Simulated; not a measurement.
# PtPb: the cost of one run

Program: an electronic-structure code. Level of theory: reference: DFT PBE, plane waves, PAW, scalar-relativistic, no spin polarisation. These are calculated values, not measurements.

## 1. Starting point

Symmetry: Pmmn, No. 59, orthorhombic system. The conventional cell has a = 3.213 Å, b = 4.167 Å, c = 7.083 Å, α = 90.00°, β = 90.00°, γ = 90.00°. Pb (site symmetry mm2) is surrounded by 4 Pt at 2.65 to 2.81 Å and 4 Pb at 2.71 Å. Pt (site symmetry mm2) has 4 Pb at 2.65 to 2.81 Å as nearest neighbours.

As a file:

```cif
data_structure
_symmetry_space_group_name_H-M 'P 1'
_symmetry_Int_Tables_number 1
_cell_length_a 3.2126
_cell_length_b 4.1668
_cell_length_c 7.0831
_cell_angle_alpha 90.000
_cell_angle_beta 90.000
_cell_angle_gamma 90.000
_cell_volume 94.82
loop_
_atom_site_label
_atom_site_type_symbol
_atom_site_fract_x
_atom_site_fract_y
_atom_site_fract_z
_atom_site_occupancy
Pb1 Pb 0.25000 0.75000 0.45270 1
Pb2 Pb 0.75000 0.25000 0.54730 1
Pt1 Pt 0.25000 0.25000 0.22130 1
Pt2 Pt 0.75000 0.75000 0.77870 1
```

## 2. Baseline

input.yaml

```yaml
crystal:
  lattice:
    - [3.212633, 0.0, 0.0]
    - [0.0, 4.16675, 0.0]
    - [0.0, 0.0, 7.083067]
  atoms:
    - { symbol: Pb, position: [0.25, 0.75, 0.4527] }
    - { symbol: Pb, position: [0.75, 0.25, 0.5473] }
    - { symbol: Pt, position: [0.25, 0.25, 0.2213] }
    - { symbol: Pt, position: [0.75, 0.75, 0.7787] }
  symmetry: { tolerance: 0.0003 }
kpoints:
  mp_grid: { grid: [6, 4, 3], shift: [0, 0, 0] }
magnetization:
  spin_polarized: false
scf:
  occupations: { method: gaussian, width: 0.1352 }
hamiltonian:
  pseudopotentials: { kind: paw }
  xc: pbe
basis:
  ecutwfc: 420
output:
  forces: true
  stress: true
  eigenvalues: true
  write_density: true
  write_potential: true
  elf: true
  volumetric_format: npy
```

On the command line:

```bash
> dft run input.yaml --threads 1 --pin off --max-ram 2560MiB --backend cpu --events-out ev --progress --plain --runs-dir out
```

Q: Estimate wall time and peak memory on 1 thread of Intel Xeon 6975P-C (Granite Rapids), shared host.

About 3.1 s, with a peak of 0.42 GiB.
